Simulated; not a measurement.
## ThS2 — ³³S NMR of the central transition

Cell: an entry of the Crystallography Open Database (COD; perhaps a calculated or model structure), its atoms then relaxed with PBE in this cell.

Space group Pnma (No. 62); a = 7.2670, b = 4.2730, c = 8.6150 Å.

| site | Wyckoff | site symmetry | x | y | z |
| --- | --- | --- | --- | --- | --- |
| Th | 4c | .m. | 0.2497 | 0.2500 | 0.1188 |
| S5 | 4c | .m. | 0.8606 | 0.2500 | 0.0698 |
| S9 | 4c | .m. | 0.9710 | 0.2500 | 0.6656 |

One atom of each set is listed.

Level of theory: DFT, r2SCAN, plane waves and PAW, scalar-relativistic, 500 eV cutoff, Γ-centred 4×7×4 k-points, Fermi–Dirac smearing 0.02 eV.

³³S has I = 3/2 and Q = -69.40 mb (Pyykkö 2018); at 9.4 T its Larmor frequency is ν₀ = 30.8 MHz. Only the quadrupole interaction is simulated: positions count from each site's isotropic chemical shift, and shift anisotropy, dipolar and J coupling are left out.

Simulated pattern of one S site (static powder, Gaussian broadening 4 kHz):

offset (kHz), height and a bar:
```
   -62.64          0 
   -59.42          8 ##
   -56.21         49 ###############
   -53.00         84 #########################
   -49.78        100 ##############################
   -46.57         78 #######################
   -43.36         61 ##################
   -40.14         53 ################
   -36.93         48 ##############
   -33.72         44 #############
   -30.51         42 ############
   -27.29         40 ############
   -24.08         38 ############
   -20.87         37 ###########
   -17.65         37 ###########
   -14.44         36 ###########
   -11.23         36 ###########
    -8.01         35 ###########
    -4.80         35 ###########
    -1.59         34 ##########
     1.62         29 #########
     4.84         29 #########
     8.05         30 #########
    11.26         32 ##########
    14.48         34 ##########
    17.69         38 ###########
    20.90         44 #############
    24.12         56 #################
    27.33         83 #########################
    30.54         64 ###################
    33.75         10 ###
    36.97          0
```

Problem. Which |C_Q| and η does the pattern imply?

Solution. The pattern spans 88.6 kHz before broadening and its centre of gravity is at -16.1 kHz, which fixes P_Q; the places of the horns and steps fix η. That gives P_Q = 4.45 MHz, |C_Q| = 4.44 MHz and η = 0.07, the values that the calculation gives site S9 (5 Th at 2.93–3.25 Å). The other sites have |C_Q| = 3.73 MHz. The sign of C_Q can't be read from the pattern.

Without spin–orbit coupling the gradients at and beside Th can be off by some per cent, at some sites by more.

The run took 93 s of wall time (94 s of CPU time) and 1.3 GiB at its peak, on 1 thread of Intel Xeon Platinum 8259CL CPU @ 2.50GHz (Skylake/Cascade Lake) (x86_64; 4 cores open to the job, memory cap 3.0 GiB, no GPU), a shared host with a load of 0.3 a core.
